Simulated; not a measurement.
A crystal relaxed with r2SCAN has space group P2 (No. 3) and a = 4.440 Å, b = 5.359 Å, c = 4.803 Å, β = 91.0°.

```json
{"atom": "Xx", "site": "1c", "x": "0.5000", "y": "0.0930", "z": "0.0000"}
{"atom": "Ti", "site": "1d", "x": "0.5000", "y": "0.4173", "z": "0.5000"}
{"atom": "Ti", "site": "1a", "x": "0.0000", "y": "0.5919", "z": "0.0000"}
{"atom": "Ti", "site": "1b", "x": "0.0000", "y": "0.9364", "z": "0.5000"}
{"atom": "O", "site": "2e", "x": "0.7236", "y": "0.3481", "z": "0.1636"}
{"atom": "O", "site": "2e", "x": "0.7176", "y": "0.1239", "z": "0.6949"}
{"atom": "O", "site": "2e", "x": "0.2206", "y": "0.6336", "z": "0.3384"}
{"atom": "O", "site": "2e", "x": "0.2493", "y": "0.8751", "z": "0.8416"}
```

The r2SCAN gap is indirect, 2.57 eV (Γ to B), below the direct gap of 2.81 eV at Γ. With HSE06 the valence top lies at Γ and the conduction bottom at B, 3.75 eV higher; the smallest vertical gap, at Γ, is 4.04 eV. The PBE gap is indirect, 2.20 eV (Γ to B), below the direct gap of 2.44 eV at Γ. Meshes: r2SCAN 6×6×6, HSE06 4×4×4, PBE 6×6×6. r2SCAN's ε∞ is 6.2, 6.4 and 5.6 along x, y and z.

Question: Which element is Xx?
A. Ge
B. Pb
C. C
D. Si

Answer: D. Xx is Si: a 12-atom cell of Ti3SiO8 built on polar orthorhombic HfO2 (relaxed group P2). Si has 6 O at 1.78–1.86 Å; Ti has 6 O at 1.86–2.06 Å; Ti has 6 O at 1.90–2.03 Å and 2 Ti at 3.03 Å; Ti has 6 O at 1.87–2.05 Å and 2 Ti at 3.03 Å; O has 1 Si at 1.86 Å and 2 Ti at 1.95–1.97 Å; O has 1 Si at 1.78 Å and 2 Ti at 1.87–2.06 Å; O has 3 Ti at 1.86–2.05 Å; O has 1 Si at 1.78 Å and 2 Ti at 1.99–2.03 Å.

Spin-unpolarised throughout. Whether this structure exists isn't addressed.

The meshes of the hybrids are coarse, so their gaps aren't converged to the digits shown.

For a response run the program warns that the ground state's bands aren't all converged, so ε∞ carries an extra error.

Time and hardware: 7 timed runs behind this (inputs of 12 atoms) took 9.1 s to 2.6 min of wall time each (median 89 s), on one NVIDIA H100 GPU, with 2 threads of AMD EPYC 7R13 (Zen 3). Among them: r2SCAN single point, 9.1 s; PBE band structure, 16 s; r2SCAN relaxation, 89 s; HSE06 single point, 1.7 min; PBE relaxation, 2.6 min. Each time covers all that its run computed. The hosts were shared, so the times are rough. The program was a development build.
